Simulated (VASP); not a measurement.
Input of a VASP 6.6.1 run:

The input INCAR:

```
SYSTEM = LiBr
PREC = Accurate
ENCUT = 600
EDIFF = 1E-6
ISMEAR = 0
SIGMA = 0.02
LREAL = .FALSE.
LASPH = .TRUE.
NELM = 100
ALGO = Fast
ISIF = 3
LWAVE = .FALSE.
LCHARG = .FALSE.
GGA = PE
IBRION = 2
NSW = 100
EDIFFG = -0.005
```

The input KPOINTS:

```
Automatic mesh
0
G
  6 6 4
  0 0 0
```

File POSCAR:

```
LiBr
1.0
    4.1261310000      0.0000000000      0.0000000000
   -2.0630650000      3.5733340000      0.0000000000
    0.0000000000      0.0000000000      6.7379430000
Li Br
2 2
Direct
    0.0000000000      0.0000000000      0.0000000000
    0.3333333300      0.6666666700      0.5000000000
    0.0000000000      0.0000000000      0.3750000000
    0.3333333300      0.6666666700      0.8750000000
```

Potentials or basis: VASP PAW PBE potentials, release 64 (Li_sv, Br).

Launch:

```bash
$ cat potpaw_PBE.64/Li_sv/POTCAR potpaw_PBE.64/Br/POTCAR > POTCAR
$ mpirun -np 1 vasp_std > vasp.out
```

(1) Predict the relaxed volume.

(2) Predict the space group after relaxing (to 0.05 Å).

## Answers

(1) 25.61 Å³/atom.

(2) P6_3mc (No. 186).

Caveat: the cutoff is under 1.25 times the usual one of these potentials, so pressure, stress and relaxed cells hold a basis-set (Pulay) error.

Run time: the PBE cell relaxation behind this (4 atoms in its input) took 4.4 min of wall time on one MPI rank of Intel Xeon Platinum 8488C (Sapphire Rapids). The host was shared, so the time is rough.
